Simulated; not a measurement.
An ordered 4-atom cell of ZnCdTe₂ on the zincblende lattice (R3m), relaxed with r2SCAN: 4 runs in a plane-wave code, each a calculation of independent-particle optics. Space group R3m (No. 160), trigonal; a = 4.471 Å, c = 22.070 Å in the conventional setting, 31.84 Å³ an atom. Zn has 4 Te at 2.64–2.70 Å; Cd has 4 Te at 2.80–2.83 Å; Te has 3 Zn at 2.70 Å and 1 Cd at 2.83 Å; Te has 1 Zn at 2.64 Å and 3 Cd at 2.80 Å. The cell comes from a prototype generator: it can be a known phase or a hypothetical one. Spin polarisation is off.

```
Zn Cd Te
1.0
     2.23565    1.29075    7.35675
    -2.23565    1.29075    7.35675
     0.00000   -2.58151    7.35675
Zn Cd Te
1 1 2
Cartesian
  2.2357 1.2908 7.3674
  0.0000 0.0000 11.0007
  0.0000 0.0000 8.1754
  0.0000 0.0000 19.4362
```

On meshes this coarse, single peaks can be features of the mesh. No local fields, no excitons; the zone sum runs over the cells of the mesh, and ε∞ includes the bands left out of the spectrum. Up to four peaks are listed, those above 15 % of the tallest and inside the complete range; the four can differ from row to row. Rows marked drawn have settings drawn at random (some not listed).

```
functional  k mesh  broadening (eV)    scissors (eV)  range (eV)  settings  direct gap on the mesh before scissors (eV)  ε∞ xx  ε∞ yy  ε∞ zz  complete up to (eV)  tallest peaks of mean ε₂ (eV)
    r2SCAN   6×6×6              0.1             0.00        0–12    chosen                                         1.22   7.89   7.89   8.02                 12.0                 3.05 4.85 6.15
       PBE   6×6×6              0.1  0.93 (to HSE06)        0–12    chosen                                         0.71   7.74   7.74   7.85                 12.0                 3.55 5.40 6.70
    PBEsol   4×4×4              0.4             0.00        0–10     drawn                                         0.61  10.12  10.12  10.12                 10.0                 2.80 4.30 5.70
```

Question: Estimate from these rows what the further settings give.
```csv
functional,k mesh,broadening (eV),scissors (eV),range (eV),settings
PBE,6×6×6,0.1,0.00,0–12,chosen
```

Answer:

| functional | k mesh | broadening (eV) | scissors (eV) | range (eV) | settings | direct gap on the mesh before scissors (eV) | ε∞ xx | ε∞ yy | ε∞ zz | complete up to (eV) | tallest peaks of mean ε₂ (eV) |
| --- | --- | --- | --- | --- | --- | --- | --- | --- | --- | --- | --- |
| PBE | 6×6×6 | 0.1 | 0.00 | 0–12 | chosen | 0.71 | 9.50 | 9.50 | 9.59 | 12.0 | 2.65 4.45 5.75 |

Spin-orbit coupling is left out, which matters wherever the heavy atoms make up the band edges.

Cost: 4 timed runs behind this (inputs of 4 atoms) needed 35 s to 2.3 min of wall time each, on 4 threads of Intel Xeon Platinum 8488C (Sapphire Rapids). Launch command: `dft run input.yaml --threads 4 --pin off --max-ram 3686MiB --backend cpu --events-out ev --progress --plain --runs-dir out`. The hosts were shared, so the times are rough. The program was a development build.
